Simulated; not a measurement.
input.yaml

```yaml
crystal:
  lattice:
    - [14.0, 0.0, 0.0]
    - [0.0, 14.4, 0.0]
    - [0.0, 0.0, 14.8]
  atoms:
    - { symbol: Pt, position: [0.5, 0.5, 0.5], spin: 0.01 }
  symmetry: { detect: false, time_reversal: true }
hamiltonian:
  xc: r2scan
  pseudopotentials:
    kind: paw
    paw:
      Pt: "pseudopotentials/Pt.paw"
basis:
  ecutwfc: 500
  fft_grid_basis: typed
kpoints:
  mp_grid: { grid: [1, 1, 1], shift: [0, 0, 0] }
magnetization:
  spin_polarized: true
scf:
  occupations: { method: fermi_dirac, width: 0.01 }
output:
  write_density: true
  write_potential: true
  elf: true
  volumetric_format: npy
```

Terminal output

```
Engine: dft, aarch64-unknown-linux-gnu
Pseudopotentials: kind: paw
Pseudopotential: Pt, paw, valence charge 18, recommended cutoff 500 eV (meta_gga) 
Functional definition: r2SCAN
  parameter k0 = 0.174
  parameter k1 = 0.065
  parameter a1 = 4.9479
  exchange = r2scan_x(k0 = k0, k1 = k1, a1 = a1)
  correlation = r2scan_c
Crystal: 1 atoms, lattice volume = 2983.680 Å³
Basis set: ecut = 500 eV, 75747 PW (Γ), exchange–correlation on 432×432×432 points (64 copies of the dense FFT grid, shifted against one another)
Bands: 14, of which v1, the nominal top of the filled ones, is band 9 counted from 1 (8 counted from 0)
Symmetry: 1 space group operations
k-points: 1
Non-local potential: Pt, projectors of the file, l = 0: 3, l = 1: 2, l = 2: 2, l = 3: 1
PAW form: soft (Blöchl's): semilocal exchange-correlation on the pseudo side does not see the compensation charge
PAW frozen core: Pt, regenerated for the run's functional (the file was generated under x = pbe(κ = 0.804, μ = 0.2195149727645171), c = pbe(β = 0.06672455060314922))
PAW one-centre angular grid: Pt, 590 points (default); XC on 160 Gauss nodes
Initial density: superposition of atomic densities (neutral atoms: chi_scale 0, normalization atom)
Starting moments: Σ|m| = 0.01 μB on 1 of 1 site
Initial wavefunctions: pseudopotential atomic-orbital guess
Functional: x = r2scan, c = r2scan; τ floored in thin density (d = 2e-4 eV/Å³)
iter 1 solved again at ethr=3.02e-3 eV; its pass at ethr=3.10e-3 eV (dr2=5.44e-1 eV) is discarded
SCF iter   1: F=—  HF=-12530.229473 eV  |F-HF|=—  |Δ(HF+E_count)|=         —  Δρ=2.61e-3 (↑2.61e-3 ↓2.57e-3)  dr2=1.01e0  dr2_τ=6.96e-3  dr2_m=1.56e-4  M=0.052 μB ∫|m|=0.052 μB  β_m=0.30  ethr=3.02e-3  ⟨swp⟩=2.0  Hψ=260  notcnv=0
Mixer restart at iter 1: flushing history
spin=Collinear: Resta preconditioning applied to the charge; magnetization (m = ρ↑ − ρ↓) channel mixes plain (no charge-response kernel on spin).
SCF iter   2: F=—  HF=-12530.192138 eV  |F-HF|=—  |Δ(HF+E_count)|=         —  Δρ=1.49e-3 (↑1.30e-3 ↓1.49e-3)  dr2=3.75e-2  dr2_τ=1.50e-2  dr2_m=3.63e-2  M=0.312 μB ∫|m|=0.451 μB  β_m=0.30  ethr=3.02e-3  ⟨swp⟩=3.0  Hψ=54  notcnv=0
Mixer restart at iter 2: flushing history
SCF iter   3: F=—  HF=-12530.772063 eV  |F-HF|=—  |Δ(HF+E_count)|=         —  Δρ=7.35e-3 (↑3.21e-3 ↓7.35e-3)  dr2=4.20e-1  dr2_τ=6.74e-2  dr2_m=6.06e-1  M=1.697 μB ∫|m|=1.702 μB  β_m=1.00  ethr=2.09e-4  ⟨swp⟩=2.5  Hψ=52  notcnv=0
...
SCF converged after 32 iterations
Stability not told: the lowest value that the SCF's own minimisation read on its close, 5.9e-2 (residual 5.2e-3), is positive but too near zero to vouch for directions that it does not look along, and a probe of this close did not settle it: no lower mode is shown, and none is ruled out
Magnetization: 2.0000 μB (10.0000 up, 8.0000 down)
Absolute magnetization: 2.0341 μB (∫|ρ↑−ρ↓|, with the PAW one-centre terms)
Spin contamination: 0.0033 ħ² per cell (⟨S²⟩ above its minimum at these occupations)
Per-site moments (μB) at R_I (Å): [(1.9999962596399006, 5.775)]
Free energy (F): -12531.107396 eV
Harris-Foulkes:  -12531.107396 eV  (|F-HF|=1.97e-9)
Internal energy: -12531.107396 eV  (E = F + TS)
E sigma→0 (E₀):  -12531.107396 eV
Fermi energy:    -5.064610 eV
--- Per-component energies (eV) ---
  E_band       = -617.520544
  E_kinetic    = 637.227297
  E_local      = -5525.540478  (includes V_loc(G=0)·N_el)
  E_nonlocal   = 207.177256
  E_hartree    = 2337.344285
  E_xc         = -245.328160
  E_vxc        = -333.055709  (∫ρ·V_xc dr)
  E_paw        = -9482.367736  (= ΣΔE_a)
  E_vpaw       = -301.459721  (= ΣTr[D̂ρ^β])
  E_aug_tail   = 0.000153  (compensation charges beyond the density's cutoff)
  E_vtau       = 23.440456  (kinetic-family band-sum trace: ∫τ·v_τ [+ j·A + Jᵃ·Aᵃ] dr)
  E_ewald      = -459.388518
  E_core_change = -0.231494  (= ΣΔE_core)
  E_smearing   = -0.000000  (= −TS)
  E_closure    = 0.000000  (closes the sum)
  Σ components = -12531.107396   (vs F -12531.107396, Δ=0.00e0)
--- Band table (eV) ---
  k-point 0 ↑: bands = ["-104.2616", "-58.4613", "-58.4612", "-57.1406", "-8.2116", "-7.1343", "-7.0185", "-6.4661", "-6.4660", "-5.6905", "-0.7750", "-0.7745", "-0.3262", "0.1304"]
  k-point 0 ↓: bands = ["-103.5271", "-57.2381", "-57.2381", "-56.7698", "-6.4386", "-5.7903", "-5.7902", "-5.4167", "-4.7125", "-4.5842", "-0.0096", "0.1079", "0.1124", "0.1395"]
Error: SIGTERM received: cancelled ahead of the end of the searches for a lower state and the checks behind the self-consistent cycle: the result that stood is reported, with what was made of it, and may lie above the state on which the run would have ended. A resume of goes on from the state saved last, or from a result that was left at `state.next`, and makes the searches and checks that nothing else bars: give the resume the same folder of runs
Name the folder of runs with --runs-dir
```

The run was cut off at its time limit.

Run time: the run behind this was stopped at its time limit after 35 min of wall time on 4 threads of Arm Neoverse V1, with a peak memory of 5.6 GiB. Launch command: `dft run input.yaml --threads 4 --pin off --max-ram 8192MiB --backend cpu --events-out ev --progress --plain --runs-dir out`. The host was shared with other jobs. The program was a development build.
